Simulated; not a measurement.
# LuHg (CsCl type): zero-pressure volume and bulk modulus with PBEsol + D3(BJ)

An exercise on one series of results from a longer session: the logs are not shown, and one member is left open.

Computed with an electronic-structure code (DFT PBEsol + D3(BJ), scalar-relativistic, plane waves, PAW, unless a step's input says otherwise).

## Starting point

It takes space group Pm-3m (No. 221, cubic). Conventional cell: a = 3.607 Å, b = 3.607 Å, c = 3.607 Å, α = 90.00°, β = 90.00°, γ = 90.00°. Lu (site symmetry m-3m) has 8 Hg at 3.12 Å as nearest neighbours. Hg (site symmetry m-3m) is surrounded by 8 Lu at 3.12 Å.

As a file:

```cif
data_structure
_symmetry_space_group_name_H-M 'Pm-3m'
_symmetry_Int_Tables_number 221
_cell_length_a 3.6070
_cell_length_b 3.6070
_cell_length_c 3.6070
_cell_angle_alpha 90.000
_cell_angle_beta 90.000
_cell_angle_gamma 90.000
_cell_volume 46.93
loop_
_atom_site_label
_atom_site_type_symbol
_atom_site_symmetry_multiplicity
_atom_site_Wyckoff_symbol
_atom_site_fract_x
_atom_site_fract_y
_atom_site_fract_z
_atom_site_occupancy
Lu1 Lu 1 a 0.00000 0.00000 0.00000 1
Hg1 Hg 1 b 0.50000 0.50000 0.50000 1
```

At PBE, an earlier run found 2.94 GPa for this cell of 23.464 Å³/atom (8×8×8 mesh), a metal on this mesh.

The first run:

input.yaml reads:

```yaml
crystal:
  lattice:
    - [3.6069977059, 0.0, 0.0]
    - [0.0, 3.6069977059, 0.0]
    - [0.0, 0.0, 3.6069977059]
  atoms:
    - { symbol: Lu, position: [0.0, 0.0, 0.0] }
    - { symbol: Hg, position: [0.5, 0.5, 0.5] }
basis:
  ecutwfc: 420
  ecutrho_ratio: 4
kpoints:
  mp_grid: { grid: [8, 8, 8] }
hamiltonian:
  xc: pbesol
  dispersion: d3bj
scf:
  occupations: { method: gaussian, width: 0.05 }
output:
  forces: true
  stress: true
  eigenvalues: true
```

Started as:

```sh
dft run input.yaml --threads 4 --pin off --max-ram 6144MiB --backend cpu --events-out ev --progress --plain --runs-dir out
```

Steps of the session up to this table: At the given cell; Stepping to 22.762 Å³/atom; Stepping to 22.190 Å³/atom; Volume × 0.98 of the new zero; Volume × 1.02 of the new zero; Volume × 0.96 of the new zero; Volume × 1.04 of the new zero.

One of the session's tables, all rows but one given; the rest of the session is left out.

| volume (Å³/atom) | energy (meV/atom) | pressure (GPa) |
| --- | --- | --- |
| 21.302 | 10.96 | 4.09 |
| 21.746 | 2.64 | 1.94 |
| 22.190 | 0.00 | 0.02 |
| 22.634 | ? | ? |
| 23.078 | 9.39 | -3.28 |

**Question.** Estimate the row for volume (Å³/atom) = 22.634.

Worked estimate for «energy (meV/atom)». A straight line through the neighbours (22.190, 0.00) and (23.078, 9.39) gives 0.00 + (9.39 − 0.00) × (22.634 − 22.190) / (23.078 − 22.190) = 4.70; a parabola fitted to 3 rows on both sides gives 2.25.

**Answer.** energy (meV/atom): 2.40; pressure (GPa): -1.72. In «energy (meV/atom)» the line misses by +2.30 and the parabola by -0.15.

volume (Å³/atom), energy (meV/atom) and a bar:
```
    21.30       11.0 ##############################
    21.75        2.6 #######
    22.19        0.0 
    22.63        2.4 #######
    23.08        9.4 ##########################
```

To keep in mind: Spin–orbit coupling is left out, though the cell holds Hg; in elements this heavy it can shift levels and gaps by tenths of an eV.

Cost: 8 of the runs behind this (inputs of 2 atoms) took 0.72 to 1.3 s of wall time each (median 0.73 s), on 4 threads of Arm Neoverse V2. Among them: PBE single point, 1.3 s. The hosts were shared, so the times are rough. The program was a development build.
